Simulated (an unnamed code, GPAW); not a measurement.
# CsCaF₃ with GLLB-SC from a Python script

These are simulated results from GPAW 26.7.0, not measurements. The cell was built from a prototype and was relaxed with r2SCAN in plane waves (unnamed code). It may be hypothetical. All runs are without spin polarisation.

Space group Pm-3m (No. 221), cubic; a = 4.516 Å in the conventional setting, 18.42 Å³ an atom. Around Cs lie 12 F at 3.19 Å; around Ca lie 6 F at 2.26 Å; around F lie 2 Ca at 2.26 Å and 4 Cs at 3.19 Å.

GLLB-SC is a model potential. Its fundamental gap is the Kohn-Sham gap plus a derivative discontinuity, which the script evaluates at the band edges among the listed k points. Its total energy isn't variational and serves nothing here.

run.py reads:

```python
import json
from ase import Atoms
from gpaw import GPAW, PW, FermiDirac

atoms = Atoms(['Cs', 'Ca', 'F', 'F', 'F'],
              cell=[[4.51607721, 0.0, 0.0], [0.0, 4.51607721, 0.0], [0.0, 0.0, 4.51607721]],
              scaled_positions=[[0.0, 0.0, 0.0], [0.5, 0.5, 0.5], [0.5, 0.5, 0.0], [0.5, 0.0, 0.5], [0.0, 0.5, 0.5]],
              pbc=True)
calc = GPAW(mode=PW(400), xc='GLLBSC', kpts={'size': (4, 4, 4), 'gamma': True},
            occupations=FermiDirac(0.02), maxiter=100, legacy_gpaw=True, txt='gpaw.txt')
atoms.calc = calc
res = {'energy': atoms.get_potential_energy(force_consistent=True)}
res['electrons'] = calc.get_number_of_electrons()
res['k'] = calc.get_ibz_k_points().tolist()
res['levels'] = [calc.get_eigenvalues(kpt=i).tolist() for i in range(len(res['k']))]
points = [[0.0, 0.0, 0.0], [0.0, 0.5, 0.0], [0.5, 0.5, 0.0], [0.5, 0.5, 0.5], [0.458333, -0.5, -0.5]]
bands = calc.fixed_density(kpts=points, symmetry='off', nbands=round(res['electrons']) // 2 + 6, convergence={'bands': -2}, txt='bands.txt')
res['points'] = [bands.get_eigenvalues(kpt=i).tolist() for i in range(len(points))]
homo, lumo = bands.get_homo_lumo()
potential = calc.hamiltonian.xc.response.calculate_discontinuity_potential(homo, lumo)
res['discontinuity'] = bands.hamiltonian.xc.response.calculate_discontinuity(potential)
json.dump(res, open('results.json', 'w'))
print('free energy (eV):', round(res['energy'], 5))
```

Command: `python run.py`.

The log gpaw.txt, trimmed of paths, versions and times, then the last line on the terminal. An iter line gives the energy in eV and the logarithms of the changes of orbitals (plane waves alone) and density (c: converged):

```
___ ___ ___ _ _ _
 |   |   |_  | | | |

 | | | | | . | | | |

 |__ |  _|___|_____|  26.7.0
 |___|_|

Input parameters:
  kpts: {gamma: True,
         size: (4, 4, 4)}
  maxiter: 100
  mode: {ecut: 400.0,
         name: pw}
  occupations: {fixmagmom: False,
                name: fermi-dirac,
                width: 0.02}
  xc: GLLBSC

System changes: positions, numbers, cell, pbc, initial_charges, initial_magmoms

Initialize ...

species:
  Cs:
    name:    Caesium
    Z:       55.0
    valence: 9
    core:    46
    charge:  0.0  # [|e|]
    compensation charges:
      type: gauss
      rc: 0.33  # [Å]
      lmax: 2
    cutoffs:
      filter: 2.06  # [Å]
      core: 2.51  # [Å]
    projectors
    | kind |    occ | energy [eV] | rcut [Å] |

    |------|--------|-------------|----------|

    |   5s |  2.000 |     -26.300 |    1.164 |

    |   6s |  1.000 |      -2.756 |    1.164 |

    |   5p |  6.000 |     -13.212 |    1.058 |

    |    p |        |      13.999 |    1.058 |

    |    d |        |       0.000 |    1.058 |

    Using partial waves for Cs as LCAO basis

  Ca:
    name:    Calcium
    Z:       20.0
    valence: 10
    core:    10
    charge:  0.0  # [|e|]
    compensation charges:
      type: gauss
      rc: 0.37  # [Å]
      lmax: 2
    cutoffs:
      filter: 2.10  # [Å]
      core: 1.17  # [Å]
    projectors
    | kind |    occ | energy [eV] | rcut [Å] |

    |------|--------|-------------|----------|

    |   3s |  2.000 |     -47.199 |    1.175 |

    |   4s |  2.000 |      -5.401 |    1.175 |

    |   3p |  6.000 |     -27.958 |    1.154 |

    |    p |        |      -0.747 |    1.154 |

    |    d |        |       0.000 |    0.937 |

    Using partial waves for Ca as LCAO basis

  F:
    name:    Fluorine
    Z:       9.0
    valence: 7
    core:    2
    charge:  0.0  # [|e|]
    compensation charges:
      type: gauss
      rc: 0.20  # [Å]
      lmax: 2
    cutoffs:
      filter: 1.14  # [Å]
      core: 0.74  # [Å]
    projectors
    | kind |    occ | energy [eV] | rcut [Å] |

    |------|--------|-------------|----------|

    |   2s |  2.000 |     -36.122 |    0.635 |

    |   2p |  5.000 |     -16.598 |    0.635 |

    |    s |        |      -8.911 |    0.635 |

    |    p |        |      10.613 |    0.635 |

    |    d |        |       0.000 |    0.635 |

    Using partial waves for F as LCAO basis

Reference energy: -238318.725259  # eV

Spin-paired calculation

Convergence criteria:
 Maximum [total energy] change in last 3 cyles: 0.0005 eV / valence electron
 Maximum integral of absolute [dens]ity change: 0.0001 electrons / valence electron
 Maximum integral of absolute [eigenst]ate change: 4e-08 eV^2 / valence electron
 Maximum number of scf [iter]ations: 100
 (Square brackets indicate name in SCF output, whereas a 'c' in
 the SCF output indicates the quantity has converged.)

Symmetries present (total): 48

  ( 1  0  0)  ( 1  0  0)  ( 1  0  0)  ( 1  0  0)  ( 1  0  0)  ( 1  0  0)
  ( 0  1  0)  ( 0  1  0)  ( 0  0  1)  ( 0  0  1)  ( 0  0 -1)  ( 0  0 -1)
  ( 0  0  1)  ( 0  0 -1)  ( 0  1  0)  ( 0 -1  0)  ( 0  1  0)  ( 0 -1  0)

  ( 1  0  0)  ( 1  0  0)  ( 0  1  0)  ( 0  1  0)  ( 0  1  0)  ( 0  1  0)
[... 23 lines left out ...]
  (-1  0  0)  (-1  0  0)  (-1  0  0)  (-1  0  0)  (-1  0  0)  (-1  0  0)
  ( 0  0  1)  ( 0  0  1)  ( 0  0 -1)  ( 0  0 -1)  ( 0 -1  0)  ( 0 -1  0)
  ( 0  1  0)  ( 0 -1  0)  ( 0  1  0)  ( 0 -1  0)  ( 0  0  1)  ( 0  0 -1)

64 k-points: 4 x 4 x 4 Monkhorst-Pack grid + [1/8,1/8,1/8]
10 k-points in the irreducible part of the Brillouin zone
       k-points in crystal coordinates                weights
   0:     0.00000000    0.00000000    0.00000000          1/64
   1:     0.25000000    0.00000000    0.00000000          6/64
   2:     0.25000000    0.25000000    0.00000000         12/64
   3:     0.25000000    0.25000000    0.25000000          8/64
   4:     0.50000000    0.00000000    0.00000000          3/64
   5:     0.50000000    0.25000000    0.00000000         12/64
   6:     0.50000000    0.25000000    0.25000000         12/64
   7:     0.50000000    0.50000000    0.00000000          3/64
   8:     0.50000000    0.50000000    0.25000000          6/64
   9:     0.50000000    0.50000000    0.50000000          1/64

Wave functions: Plane wave expansion
  Cutoff energy: 400.000 eV
  Number of coefficients (min, max): 1640, 1743
  Pulay-stress correction: 0.000000 eV/Ang^3 (de/decut=0.000000)
  Using FFTW library
  ScaLapack parameters: grid=1x1, blocksize=None
  Wavefunction extrapolation:
    Improved wavefunction reuse through dual PAW basis

Occupation numbers: Fermi-Dirac:
  width: 0.0200  # eV

Eigensolver
   Davidson(niter=2)

Densities:
  Coarse grid: 21*21*21 grid
  Fine grid: 42*42*42 grid
  Total Charge: 0.000000

Density mixing:
  Method: separate
  Backend: msr1
  Linear mixing parameter: 0.05
  old densities: 10
  Width of damping distribution: 1.1
  Damping of long wavelength oscillations: 20

Hamiltonian:
  XC and Coulomb potentials evaluated on a 42*42*42 grid
  Using the GLLBSC Exchange-Correlation functional
  External potential:
    NoExternalPotential

XC parameters: GLLBSC functional being used consists of
  -----------------------------------------------------------------------
  | Weight | Module     | Description                                   |

  -----------------------------------------------------------------------
  |  1.000 | SCREENING  | GGA_X_PBE_SOL with 2 nearest neighbor stencil |

  |  1.000 | RESPONSE   | eps=0.0500 eV                                 |

  |  1.000 | XC         | GGA_C_PBE_SOL with 2 nearest neighbor stencil |

  -----------------------------------------------------------------------

Total number of cores used: 1

Number of atoms: 5
Number of atomic orbitals: 22
Number of bands in calculation: 22
Number of valence electrons: 40
Bands to converge: occupied

... initialized

Initializing position-dependent things.

Density initialized from atomic densities
Creating initial wave functions:
  22 bands from LCAO basis set

    .----------.
   /|          |

  / |          |

 *  |          |

 |  |          |

 | F|   Ca     |

 |  .--F-------.
 | /    F     /
 |/          /
 Cs---------*
Positions:
   0 Cs     0.000000    0.000000    0.000000    ( 0.0000,  0.0000,  0.0000)
   1 Ca     2.258039    2.258039    2.258039    ( 0.0000,  0.0000,  0.0000)
   2 F      2.258039    2.258039    0.000000    ( 0.0000,  0.0000,  0.0000)
   3 F      2.258039    0.000000    2.258039    ( 0.0000,  0.0000,  0.0000)
   4 F      0.000000    2.258039    2.258039    ( 0.0000,  0.0000,  0.0000)

Unit cell:
           periodic     x           y           z      points  spacing
  1. axis:    yes    4.516077    0.000000    0.000000    21     0.2151
  2. axis:    yes    0.000000    4.516077    0.000000    21     0.2151
  3. axis:    yes    0.000000    0.000000    4.516077    21     0.2151

  Lengths:   4.516077   4.516077   4.516077
  Angles:   90.000000  90.000000  90.000000

Effective grid spacing dv^(1/3) = 0.2151

iter:   1   -32.166464
iter:   2   -25.867598   -0.59  -1.15
iter:   3   -25.130152   -1.42  -1.21
iter:   4   -22.010481   -1.09  -1.36
iter:   5   -23.733165   -1.26  -1.53
iter:   6   -22.600597   -1.96  -1.71
iter:   7   -22.061249   -2.19  -1.95
iter:   8   -22.001309   -2.40  -1.96
iter:   9   -22.130949   -2.84  -2.47
iter:  10   -22.147776   -4.22  -2.98
iter:  11   -22.123174   -4.66  -3.18
iter:  12   -22.119265   -4.84  -3.26
iter:  13   -22.124965c  -5.36  -3.72
iter:  14   -22.124204c  -6.11  -4.58c
iter:  15   -22.124469c  -6.59  -4.42c
iter:  16   -22.124452c  -7.23  -5.15c
iter:  17   -22.124479c  -7.74c -5.12c

Converged after 17 iterations.

Energy contributions relative to reference atoms: (reference = -238318.725259)

Kinetic:         -2.497590
Potential:      +10.925818
External:        +0.000000
XC:             -30.130523
Entropy (-ST):   -0.000000
Local:           -0.422185
SIC:             +0.000000
--------------------------
Free energy:    -22.124479
Extrapolated:   -22.124479

GLLBSC response reference energy: -2.67826 eV (from HOMO)

Showing only first 2 kpts
 Kpt  Band  Eigenvalues  Occupancy
  0    18     -2.67854    2.00000
  0    19     -2.67854    2.00000
  0    20      6.39845    0.00000
  0    21      7.29208    0.00000

  1    18     -2.78758    2.00000
  1    19     -2.78747    2.00000
  1    20      7.12157    0.00000
  1    21      8.18032    0.00000

Fermi level: 2.65899

Gap: 9.077 eV
Transition (v -> c):
  (s=0, k=0, n=19, [0.00, 0.00, 0.00]) -> (s=0, k=0, n=20, [0.00, 0.00, 0.00])
No difference between direct/indirect transitions

free energy (eV): -22.12448
```

The gap in the log is over the mesh alone; results.json adds the listed points. GLLB-SC gives a gap of 12.69 eV (9.077 eV Kohn-Sham over the listed points plus 3.610 eV discontinuity). On the same cell, plane-wave PBE (unnamed code, 6×6×6 k points and the special points) gives a gap of 7.20 eV and r2SCAN a gap of 8.05 eV; on shared hosts these took about 3.8 and 11 core-seconds on the 5-atom cell. Spin-orbit coupling, left out in all these runs, can cut or reorder the gap by tenths of an eV, up to about 1 eV with Pb or Bi.

Spin-orbit coupling is left out.
